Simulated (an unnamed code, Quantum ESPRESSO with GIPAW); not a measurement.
**Shieldings and field gradients in Li3GaF6**

What would the 19F NMR spectrum of Li3GaF6 look like, and which site gives which line?

Program: Quantum ESPRESSO with GIPAW 8.0dev (patched build). Level of theory: DFT, PBEsol, plane-wave PAW (pslibrary 1.0.0 recipes), scalar-relativistic, GIPAW; a patched development version of the program. Results are calculated unless marked as measured.

## (1) The starting structure

It takes space group Fm-3m (No. 225, cubic). Conventional cell: a = 7.703 Å, b = 7.703 Å, c = 7.703 Å, α = 90.00°, β = 90.00°, γ = 90.00°. Nearest to Ga lie 6 F at 1.89 Å. Nearest to F lie 1 Ga at 1.89 Å and 1 Li at 1.96 Å. Nearest to Li lie 6 F at 1.96 Å. Li has 12 F at 2.72 Å nearest. Farther neighbours and most contacts between anions are not listed.

The cell is a computed entry of the Materials Project; it need not be the form that is stable at ambient conditions.

This structure had its atoms relaxed beforehand (DFT, PBEsol, plane-wave PAW (pslibrary 1.0.0 recipes), Quantum ESPRESSO with GIPAW), starting from the database entry, since shieldings follow bond lengths closely.

## (2) Ground state

GIPAW is a response on top of the ground state, so the wavefunctions come first. Their errors pass straight into the induced current, hence the tight threshold. No empty states are asked for: the response is solved without them. The mesh has a spacing of 0.48 Å⁻¹ at most. The PAW files were made with ld1.x from the pslibrary 1.0.0 recipes, with GIPAW reconstruction switched on (the recipe of F slightly mended, as the packaged one fails to give a sound file).

File scf.in:

```
&control
  calculation = 'scf'
  prefix = 'x'
  outdir = './tmp/'
  pseudo_dir = './'
/
&system
  ibrav = 0
  nat = 10
  ntyp = 3
  ecutwfc = 70
  ecutrho = 420
  nbnd = 32
/
&electrons
  conv_thr = 1.0d-10
  mixing_beta = 0.7
  electron_maxstep = 100
/
ATOMIC_SPECIES
  Ga 69.723 Ga.pbesol-dn-kjpaw_psl.1.0.0-gipaw.UPF
  F 18.998 F.pbesol-n-kjpaw_psl.1.0.0-gipaw.UPF
  Li 6.940 Li.pbesol-sl-kjpaw_psl.1.0.0-gipaw.UPF
CELL_PARAMETERS angstrom
  0.00000000 3.85134000 3.85134000
  3.85134000 0.00000000 3.85134000
  3.85134000 3.85134000 0.00000000
ATOMIC_POSITIONS crystal
  Ga 0.00000000 -0.00000000 0.00000000
  F 0.75448752 0.24551248 0.24551248
  F 0.75448752 0.24551248 0.75448752
  F 0.24551248 0.75448752 0.24551248
  F 0.75448752 0.75448752 0.24551248
  F 0.24551248 0.75448752 0.75448752
  F 0.24551248 0.24551248 0.75448752
  Li 0.50000000 0.50000000 0.50000000
  Li 0.75000000 0.75000000 0.75000000
  Li 0.25000000 0.25000000 0.25000000
K_POINTS automatic
  3 3 3 0 0 0
```

Command:

```sh
$ mpirun -np 4 pw.x -nk 4 -in scf.in > scf.out
```

The program printed:

```text
[...]
as large as its charge; the limit is 4.5
     Functions over the limit replaced by smooth ones with the moment of the charge, as mend_augmentation asks: 1
     This moves results (see INPUT_PW). Waves and levels in the save fit builds from 8.0dev_s219 on
     using ibrav=0 with symmetry is DISCOURAGED, use correct ibrav instead

     bravais-lattice index     =            0
     lattice parameter (alat)  =      10.2926  a.u.
     unit-cell volume          =     771.0138 (a.u.)^3
     number of atoms/cell      =           10
     number of atomic types    =            3
     number of electrons       =        64.00
     number of Kohn-Sham states=           32
     kinetic-energy cutoff     =      70.0000  Ry
     charge density cutoff     =     420.0000  Ry
     scf convergence threshold =      1.0E-10
     mixing beta               =       0.7000
     number of iterations used =            8  plain     mixing
     Exchange-correlation= SLA-PW-PSX-PSC
                           (   1   4  10   8   0   0   0)
[...]
Ga               13.00    69.72300     Ga( 1.00)
     F                 7.00    18.99800     F ( 1.00)
     Li                3.00     6.94000     Li( 1.00)

     48 Sym. Ops., with inversion, found
[...]
number of k points=     4
[...]
Dense  grid:   112027 G-vectors     FFT dimensions: (  72,  72,  72)

     Smooth grid:    61143 G-vectors     FFT dimensions: (  60,  60,  60)

     Initial potential from superposition of free atoms

     starting charge      63.9829, renormalised to      64.0000
     Starting wfcs are   48 randomized atomic wfcs

     Self-consistent Calculation

     iteration #  1     ecut=    70.00 Ry     beta= 0.70
     Davidson diagonalization with overlap
     ethr =  1.00E-02,  avg # of iterations =  1.0

     total energy              =    -672.70614126 Ry
     estimated scf accuracy    <       1.09627769 Ry

     iteration #  2     ecut=    70.00 Ry     beta= 0.70
     Davidson diagonalization with overlap
     ethr =  1.71E-03,  avg # of iterations =  7.2

     total energy              =    -673.15922953 Ry
     estimated scf accuracy    <       1.21457820 Ry

     iteration #  3     ecut=    70.00 Ry     beta= 0.70
     Davidson diagonalization with overlap
     ethr =  1.71E-03,  avg # of iterations =  3.0

     total energy              =    -673.36703800 Ry
     estimated scf accuracy    <       0.04926417 Ry

[...]
total energy              =    -673.39874869 Ry
[...]
iteration # 12     ecut=    70.00 Ry     beta= 0.70
     Davidson diagonalization with overlap
     ethr =  3.47E-12,  avg # of iterations =  3.2

     total energy              =    -673.39874869 Ry
     estimated scf accuracy    <          5.9E-10 Ry

     iteration # 13     ecut=    70.00 Ry     beta= 0.70
     Davidson diagonalization with overlap
     ethr =  9.25E-13,  avg # of iterations =  5.5

     End of self-consistent calculation
     [one-electron energies left out]

!    total energy              =    -673.39874869 Ry
     total all-electron energy =     -5126.117295 Ry
     estimated scf accuracy    <          2.4E-11 Ry

     The total energy is the sum of the following terms:
     one-electron contribution =    -331.78525004 Ry
     hartree contribution      =     204.70057126 Ry
     xc contribution           =    -105.65779012 Ry
     ewald contribution        =    -266.71019416 Ry
     one-center paw contrib.   =    -173.94608562 Ry

     convergence has been achieved in  13 iterations
[...]
JOB DONE.
```

Elapsed: 20 s, on 4 MPI ranks of Arm Neoverse V1, shared host; peak memory 0.87 GiB.

It converged in 13 cycles to an estimated accuracy of 2e-11 Ry, on 4 irreducible k-points.

## (3) Shieldings

The job finds the current that a weak uniform field induces (applied as a long wave, q_gipaw) and the field that this current makes at each nucleus. On atoms with p or d valence electrons much of the paramagnetic part arises close to the nucleus, where the PAW partial waves rebuild the true states. pawproj makes the reconstruction use the PAW data sets' own projectors.

File nmr.in:

```
&inputgipaw
  job = 'nmr'
  prefix = 'x'
  tmp_dir = './tmp/'
  restart_mode = 'from_scratch'
  verbosity = 'low'
  q_gipaw = 0.01
  spline_ps = .true.
  conv_threshold = 1.0d-11
  use_nmr_macroscopic_shape = .false.
  pawproj(1) = .true.
  pawproj(2) = .true.
  pawproj(3) = .true.
/
```

Command:

```sh
$ mpirun -np 4 gipaw.x -in nmr.in > nmr.out
```

The program printed:

```text
[banner, memory and clock lines left out]
[a note of our patched build left out]

     Parallelizing q-star over 1 images

     IMPORTANT: XC functional enforced from input :
     Exchange-correlation= PBESOL
                           (   1   4  10   8   0   0   0)
     Any further DFT definition will be discarded
     Please, verify this is what you really want

     In Ga.pbesol-dn-kjpaw_psl.1.0.0-gipaw.UPF the largest augmentation function (projectors 3 and 5, L = 1) is 7.7 times
     as large as its charge; the limit is 4.5
     Functions over the limit replaced by smooth ones with the moment of the charge, as in the saved run: 1

[...]
alpha_pv=     86.0328 eV

     spline_ps is .false., expect some extrapolation errors

     q-space interpolation up to    84.00 Rydberg

     GIPAW job: nmr
     NMR macroscopic correction: no
[...]
Computing the magnetic susceptibility     isolve=0    ethr=  0.1000E-10
     Starting from scratch
     k-point #    1 of     4      pool #  1    cpu time:       1.2
[...]
End of magnetic susceptibility calculation

     f-sum rule (1st term):
           -45.1705         -0.0000          0.0000
            -0.0000        -45.1705         -0.0000
            -0.0000         -0.0000        -45.1705

     f-sum rule (2nd term):
            -2.1974         -0.0000         -0.0000
            -0.0000         -2.1974         -0.0000
            -0.0000         -0.0000         -2.1974

     f-sum rule (should be   -47.3599):
           -47.3679         -0.0000          0.0000
            -0.0000        -47.3679         -0.0000
            -0.0000         -0.0000        -47.3679

[... susceptibilities left out ...]
     Contributions to the NMR chemical shifts: -------------------------------

     Macroscopic shape contribution in ppm:                    0.00
             0.0000          0.0000          0.0000
             0.0000          0.0000          0.0000
             0.0000          0.0000          0.0000

     Core contribution in ppm:

     Atom  1  Ga  pos: (  0.000000  0.000000  0.000000)  core sigma:        2361.94
     Atom  2  F   pos: (  0.347207  0.707107  0.707107)  core sigma:         305.83
     Atom  3  F   pos: (  0.707107  1.067006  0.707107)  core sigma:         305.83
     Atom  4  F   pos: (  0.707107  0.347207  0.707107)  core sigma:         305.83
     Atom  5  F   pos: (  0.707107  0.707107  1.067006)  core sigma:         305.83
     Atom  6  F   pos: (  1.067006  0.707107  0.707107)  core sigma:         305.83
     Atom  7  F   pos: (  0.707107  0.707107  0.347207)  core sigma:         305.83
     Atom  8  Li  pos: (  0.707107  0.707107  0.707107)  core sigma:           0.00
     Atom  9  Li  pos: (  1.060660  1.060660  1.060660)  core sigma:           0.00
     Atom 10  Li  pos: (  0.353553  0.353553  0.353553)  core sigma:           0.00

     Bare contribution in ppm:

     Atom  1  Ga  pos: (  0.000000  0.000000  0.000000)  bare sigma:        -249.73
[...]
Atom  2  F   pos: (  0.347207  0.707107  0.707107)  bare sigma:          93.42
[...]
Atom  3  F   pos: (  0.707107  1.067006  0.707107)  bare sigma:          93.42
[...]
Atom  4  F   pos: (  0.707107  0.347207  0.707107)  bare sigma:          93.42
[...]
Atom  5  F   pos: (  0.707107  0.707107  1.067006)  bare sigma:          93.42
[...]
Atom  6  F   pos: (  1.067006  0.707107  0.707107)  bare sigma:          93.42
[...]
Atom  7  F   pos: (  0.707107  0.707107  0.347207)  bare sigma:          93.42
[...]
Atom  8  Li  pos: (  0.707107  0.707107  0.707107)  bare sigma:          13.70
[...]
Atom  9  Li  pos: (  1.060660  1.060660  1.060660)  bare sigma:          13.61
[...]
Atom 10  Li  pos: (  0.353553  0.353553  0.353553)  bare sigma:          13.61
[...]
Diamagnetic contribution in ppm:

     Atom  1  Ga  pos: (  0.000000  0.000000  0.000000)  dia sigma:         252.51
[...]
Atom  2  F   pos: (  0.347207  0.707107  0.707107)  dia sigma:          43.03
[...]
Atom  3  F   pos: (  0.707107  1.067006  0.707107)  dia sigma:          43.03
[...]
Atom  4  F   pos: (  0.707107  0.347207  0.707107)  dia sigma:          43.03
[...]
Atom  5  F   pos: (  0.707107  0.707107  1.067006)  dia sigma:          43.03
[...]
Atom  6  F   pos: (  1.067006  0.707107  0.707107)  dia sigma:          43.03
[...]
Atom  7  F   pos: (  0.707107  0.707107  0.347207)  dia sigma:          43.03
[...]
Atom  8  Li  pos: (  0.707107  0.707107  0.707107)  dia sigma:          70.08
[...]
Atom  9  Li  pos: (  1.060660  1.060660  1.060660)  dia sigma:          72.23
[...]
Atom 10  Li  pos: (  0.353553  0.353553  0.353553)  dia sigma:          72.23
[...]
Paramagnetic contribution in ppm:

     Atom  1  Ga  pos: (  0.000000  0.000000  0.000000)  para sigma:       -1742.21
[...]
Atom  2  F   pos: (  0.347207  0.707107  0.707107)  para sigma:         156.07
[...]
Atom  3  F   pos: (  0.707107  1.067006  0.707107)  para sigma:         156.07
[...]
Atom  4  F   pos: (  0.707107  0.347207  0.707107)  para sigma:         156.07
[...]
Atom  5  F   pos: (  0.707107  0.707107  1.067006)  para sigma:         156.07
[...]
Atom  6  F   pos: (  1.067006  0.707107  0.707107)  para sigma:         156.07
[...]
Atom  7  F   pos: (  0.707107  0.707107  0.347207)  para sigma:         156.07
[...]
Atom  8  Li  pos: (  0.707107  0.707107  0.707107)  para sigma:          -1.41
[...]
Atom  9  Li  pos: (  1.060660  1.060660  1.060660)  para sigma:          -0.48
[...]
Atom 10  Li  pos: (  0.353553  0.353553  0.353553)  para sigma:          -0.48
[...]
Paramagnetic US occ-occ contribution in ppm:

     Atom  1  Ga  pos: (  0.000000  0.000000  0.000000)  para_oo sigma:          -6.55
[...]
Atom  2  F   pos: (  0.347207  0.707107  0.707107)  para_oo sigma:           2.59
[...]
Atom  3  F   pos: (  0.707107  1.067006  0.707107)  para_oo sigma:           2.59
[...]
Atom  4  F   pos: (  0.707107  0.347207  0.707107)  para_oo sigma:           2.59
[...]
Atom  5  F   pos: (  0.707107  0.707107  1.067006)  para_oo sigma:           2.59
[...]
Atom  6  F   pos: (  1.067006  0.707107  0.707107)  para_oo sigma:           2.59
[...]
Atom  7  F   pos: (  0.707107  0.707107  0.347207)  para_oo sigma:           2.59
[...]
Atom  8  Li  pos: (  0.707107  0.707107  0.707107)  para_oo sigma:          -0.01
[...]
Atom  9  Li  pos: (  1.060660  1.060660  1.060660)  para_oo sigma:          -0.00
[...]
Atom 10  Li  pos: (  0.353553  0.353553  0.353553)  para_oo sigma:          -0.00
[...]
Paramagnetic US L_R Q_R contribution in ppm:

     Atom  1  Ga  pos: (  0.000000  0.000000  0.000000)  para_lq sigma:        1081.29
[...]
Atom  2  F   pos: (  0.347207  0.707107  0.707107)  para_lq sigma:        -296.35
[...]
Atom  3  F   pos: (  0.707107  1.067006  0.707107)  para_lq sigma:        -296.35
[...]
Atom  4  F   pos: (  0.707107  0.347207  0.707107)  para_lq sigma:        -296.35
[...]
Atom  5  F   pos: (  0.707107  0.707107  1.067006)  para_lq sigma:        -296.35
[...]
Atom  6  F   pos: (  1.067006  0.707107  0.707107)  para_lq sigma:        -296.35
[...]
Atom  7  F   pos: (  0.707107  0.707107  0.347207)  para_lq sigma:        -296.35
[...]
Atom  8  Li  pos: (  0.707107  0.707107  0.707107)  para_lq sigma:          -0.22
[...]
Atom  9  Li  pos: (  1.060660  1.060660  1.060660)  para_lq sigma:          -0.05
[...]
Atom 10  Li  pos: (  0.353553  0.353553  0.353553)  para_lq sigma:          -0.05
[...]
Total NMR chemical shifts in ppm: ---------------------------------------
     (adopting the Simpson convention for anisotropy and asymmetry)-----------

     Atom  1  Ga  pos: (  0.000000  0.000000  0.000000)  Total sigma:        1697.25
          1697.2497         -0.0000         -0.0000
             0.0000       1697.2497         -0.0000
            -0.0000         -0.0000       1697.2497

     Ga      1    anisotropy:      0.00    eta:    0.0000
[...]
Atom  2  F   pos: (  0.347207  0.707107  0.707107)  Total sigma:         304.58
           362.9496          0.0000          0.0000
             0.0000        275.3956          0.0000
             0.0000         -0.0000        275.3956

     F       2    anisotropy:     87.55    eta:    0.0000
[...]
Atom  3  F   pos: (  0.707107  1.067006  0.707107)  Total sigma:         304.58
[... its tensor is left out ...]
     Atom  4  F   pos: (  0.707107  0.347207  0.707107)  Total sigma:         304.58
[... its tensor is left out ...]
     Atom  5  F   pos: (  0.707107  0.707107  1.067006)  Total sigma:         304.58
[... its tensor is left out ...]
     Atom  6  F   pos: (  1.067006  0.707107  0.707107)  Total sigma:         304.58
[... its tensor is left out ...]
     Atom  7  F   pos: (  0.707107  0.707107  0.347207)  Total sigma:         304.58
[... its tensor is left out ...]
     Atom  8  Li  pos: (  0.707107  0.707107  0.707107)  Total sigma:          82.13
            82.1329         -0.0000         -0.0000
            -0.0000         82.1329         -0.0000
            -0.0000         -0.0000         82.1329

     Li      8    anisotropy:     -0.00    eta:    0.0000
[...]
Atom  9  Li  pos: (  1.060660  1.060660  1.060660)  Total sigma:          85.32
            85.3195          0.0000         -0.0000
            -0.0000         85.3195         -0.0000
             0.0000          0.0000         85.3195

     Li      9    anisotropy:      0.00    eta:    0.0000
[...]
Atom 10  Li  pos: (  0.353553  0.353553  0.353553)  Total sigma:          85.32
[... its tensor is left out ...]
```

Elapsed: 4.5 min, on 4 MPI ranks; peak memory 0.64 GiB.

[end of part 1 of 2]

[Banner, clock, file and message-heading lines were taken out of the pw.x and gipaw.x logs.]

[Logs are printed without paths, hosts, clocks, repeated set-up lines and the standing remarks that a program may print on its own settings, such as how far it seeks lower states.]

[Hosts, paths, dates, database ids (printed as entryN), source tags and the programs' standing remarks are cut or masked in the printed files.]

[Where no reference line passes its bar on scatter, no shift is given, so a measured shift of this compound may stand uncompared.]
